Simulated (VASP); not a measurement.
Crystal: ScBi.

```
Sc Bi
1.0
     4.07180    0.00000    0.00000
     0.00000    4.07180    0.00000
     0.00000    0.00000    4.07180
Sc Bi
1 1
Direct
  0.00000 0.00000 0.00000
  0.50000 0.50000 0.50000
```

The cell was built by a generator and needn't be a form met in nature.

```yaml
Program: VASP 6.6.1
Task: relaxation of cell and atoms
Functional: PBE
Potentials_or_basis: VASP PAW PBE potentials, release 64 (Sc_sv, Bi_d)
Cutoff: 600 eV
k_mesh: 6 × 6 × 6
Occupations: fermi-dirac, width 0.02 eV
Spin: no spin polarisation
```

At the start: pressure -9.1 GPa; volume 33.75 Å³/atom.

Problem. How do energy, volume and symmetry change on relaxing?

Solution. Over 16 steps the energy falls by 279.7 meV/atom and the volume is 25.90 Å³/atom (-23.3 %); space group Pm-3m (No. 221, to 0.05 Å).

Step by step:
```csv
step,energy change (eV),largest force (eV/Å),pressure (GPa),volume (Å³)
1,0.0000,0.0000,-9.10,67.51
2,-0.5525,0.0000,1.66,50.45
3,-0.5594,0.0000,0.05,51.77
4,-0.5591,0.0000,-0.28,52.06
5,-0.5592,0.0000,-0.27,52.05
6,-0.5592,0.0000,-0.24,52.02
7,-0.5592,0.0000,-0.25,52.02
8,-0.5592,0.0000,-0.25,52.02
9,-0.5592,0.0000,-0.25,52.02
10,-0.5592,0.0000,-0.24,52.02
11,-0.5592,0.0000,-0.23,52.01
12,-0.5592,0.0000,-0.21,51.99
13,-0.5593,0.0000,-0.17,51.96
14,-0.5593,0.0000,-0.10,51.89
15,-0.5594,0.0000,0.05,51.76
16,-0.5594,0.0000,0.00,51.81
```

Final structure:
```
Sc Bi
1.0
     3.72789    0.00000    0.00000
     0.00000    3.72789    0.00000
     0.00000    0.00000    3.72789
Sc Bi
1 1
Direct
  0.00000 0.00000 0.00000
  0.50000 0.50000 0.50000
```

Caveat: the volume moved by over 15 % at a fixed basis, so the end points are rough.

Cost: the PBE cell relaxation behind this (2 atoms in its input) took 12 min of wall time on one MPI rank of AMD EPYC 7571. Launch command: `mpirun -np 1 vasp_std > vasp.out`. The host was shared, so the time is rough.
